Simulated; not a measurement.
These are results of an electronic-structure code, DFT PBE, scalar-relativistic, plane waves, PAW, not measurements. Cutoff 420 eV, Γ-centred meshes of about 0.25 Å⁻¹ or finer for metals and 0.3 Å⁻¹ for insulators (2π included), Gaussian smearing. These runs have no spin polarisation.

These are static total energies at zero pressure.

Two relaxed structures of NbHg3Sb4:

A.

```
Nb Hg Sb
1.0
     5.84112   -5.99962    0.00000
     5.84112    5.99962    0.00000
     0.00000    0.00000    3.09658
Nb Hg Sb
1 3 4
Direct
  0.00000 0.00000 0.50000
  0.50000 0.00000 0.00000
  0.50000 0.50000 0.50000
  0.00000 0.50000 0.00000
  0.79229 0.79229 0.00000
  0.75874 0.24126 0.50000
  0.20771 0.20771 0.00000
  0.24126 0.75874 0.50000
```

B.

```
Nb Hg Sb
1.0
     8.28973    0.00000    0.00000
     0.00000    8.28973    0.00000
     0.00000    0.00000    3.53237
Nb Hg Sb
1 3 4
Direct
  0.00000 0.00000 0.00000
  0.00000 0.50000 0.00000
  0.50000 0.00000 0.00000
  0.50000 0.50000 0.50000
  0.80694 0.80694 0.50000
  0.19306 0.19306 0.50000
  0.19306 0.80694 0.50000
  0.80694 0.19306 0.50000
```

Task: Which form is favoured at zero pressure, and by what margin per atom?

Result: They are level within the accuracy (4 meV/atom apart, with B the lower in these runs). A has space group Cmmm (No. 65), 27.1 Å³/atom and no gap on its mesh; B has space group P4/mmm (No. 123), 30.3 Å³/atom and no gap. Counting Sb atoms around Hg and Nb (those within 1.25 times the shortest such distance or 1.15 times the sum of covalent radii; a plus sign parts nearer from farther groups; the shortest distance is added where it is long for a bond; a slash parts the counts of unlike sites), A has Nb 6, Hg 2+4/6 and B has Nb 8, Hg 4 from 3.6 Å/8 from 3.5 Å. Even the lower one lies +0.11 eV/atom against the reference forms of the elements (uncorrected), so neither is stable at this level. Both come from trial cells of a structure search.

The k mesh leaves some 4 meV/atom of noise in the energy of each metallic cell. These runs have no spin–orbit coupling, which can matter for Hg and Sb. Trial moments fell under 0.15 μB along the way in Cmmm and P4/mmm; another start might hold them. B has imaginary phonons (to 40i cm⁻¹ on its k mesh, which matters in a metal), so it may be a saddle point. Other cells relaxed within their symmetry can be saddle points.

Wall-clock times, where recorded: PBE single point (2 runs, 8 atoms), 50 s each on one thread; PBE cell relaxation (2 runs, 8 atoms), 3.6 to 12 min each on one thread; PBE phonon run, 15 min on 3 threads. They ran on Arm Neoverse V1. Launch command of the longest: `dft run input.yaml --threads 3 --pin off --max-ram 7680MiB --backend cpu --events-out ev --progress --plain --runs-dir out`. Each time covers all that its run computed. The hosts were shared, so the times are rough. The program was a development build.
